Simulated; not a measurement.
SrAs2Ru2: relaxation

Launch command:

```bash
dft run input.yaml --threads 2 --pin off --max-ram 2560MiB --backend cpu --events-out ev --progress --plain --runs-dir out
```

Input:

```yaml
crystal:
  lattice:
    - [0.0, 4.174678, 0.0]
    - [4.174678, 0.0, 0.0]
    - [2.087339, 2.087339, -5.763085]
  atoms:
    - { symbol: As, position: [0.375, 0.375, 0.25] }
    - { symbol: As, position: [0.625, 0.625, 0.75] }
    - { symbol: Sr, position: [0.0, 0.0, 0.0] }
    - { symbol: Ru, position: [0.75, 0.25, 0.5], spin: 2, spin_axis: [0.32236, 0.32236, -0.89004] }
    - { symbol: Ru, position: [0.25, 0.75, 0.5], spin: 2, spin_axis: [0.32236, 0.32236, -0.89004] }
  symmetry: { tolerance: 0.0003 }
kpoints:
  mp_grid: { grid: [5, 5, 5], shift: [0, 0, 0] }
magnetization:
  noncollinear: true
  spin_orbit: true
scf:
  occupations: { method: fermi_dirac }
  lower_state_search: "off"
hamiltonian:
  pseudopotentials: { kind: paw_fr }
  xc: pbe
basis:
  ecutwfc: 420
  fft_grid_basis: typed
relax:
  max_steps: 40
output:
  forces: true
  stress: true
  eigenvalues: true
  bader: true
  populations: true
  elf: true
  write_potential: true
  volumetric_format: npy
  dos:
    e_range: [-12, 8]
    de: 0.05
    projected: { site_lists: { As: [As], Ru: [Ru], Sr: [Sr] } }
    method: { smearing: { sigma: 0.1, scheme: gaussian } }
checkpoint:
  read: saved_state
```

Origin of the cell: a known structure type with other elements, at an estimated volume, so it need not be a known compound.

The smearing width isn't typed, so it takes its default of 0.1 eV.

The saved state is a converged single point of the same cell.

Steps:

```csv
step,ΔF (meV/atom),max force component (eV/Å),SCF iterations,step was
1,0.0,2.356,12,accepted
2,-93.1,0.087,7,accepted
3,-93.2,0.005,4,accepted
4,-93.2,0.005,3,accepted
```

Step 1, with forces in eV/Å:

```xyz
5
Lattice="0.000 4.175 0.000 4.175 0.000 0.000 2.087 2.087 -5.763" Properties=species:S:1:pos:R:3:forces:R:3 pbc="T T T" step=1
As    2.087    2.087   -1.441    0.000    0.000   -2.356
As    4.175    4.175   -4.322    0.000    0.000    2.356
Sr    0.000    0.000    0.000    0.000    0.000    0.000
Ru    2.087    4.175   -2.882    0.000    0.000    0.000
Ru    4.175    2.087   -2.882    0.000    0.000    0.000
```

Step 2, with forces in eV/Å:

```xyz
5
Lattice="0.000 4.175 0.000 4.175 0.000 0.000 2.087 2.087 -5.763" Properties=species:S:1:pos:R:3:forces:R:3 pbc="T T T" step=2
As    2.087    2.087   -1.636    0.000    0.000    0.087
As    4.175    4.175   -4.127    0.000    0.000   -0.087
Sr    0.000    0.000    0.000    0.000    0.000    0.000
Ru    2.087    4.175   -2.882    0.000    0.000    0.000
Ru    4.175    2.087   -2.882    0.000    0.000    0.000
```

Step 4, with forces in eV/Å:

```xyz
5
Lattice="0.000 4.175 0.000 4.175 0.000 0.000 2.087 2.087 -5.763" Properties=species:S:1:pos:R:3:forces:R:3 pbc="T T T" step=4
As    2.087    2.087   -1.629    0.000    0.000   -0.005
As    4.175    4.175   -4.134    0.000    0.000    0.005
Sr    0.000    0.000    0.000    0.000    0.000    0.000
Ru    2.087    4.175   -2.882    0.000    0.000    0.000
Ru    4.175    2.087   -2.882    0.000    0.000    0.000
```

| Item | Value |
| --- | --- |
| Free energy lowered by | 93.2 meV/atom |
| Final pressure | 0.48 GPa |
| Relaxation steps listed | 4 |
| Formation energy (elements under the same functional, gases as molecules, uncorrected) | -0.652 eV/atom |

Caveats: a starting moment was lost; no moments, though an odd count or open d shells may carry them; the SCF threshold is looser than advised for a stress; the k mesh is coarse if the cell is a metal; the relaxation held the start's symmetry, so the end may be a saddle point.

Time: 6 min on 2 threads of Arm Neoverse V1, on a shared host, peak memory 1.1 GiB, from a saved density.
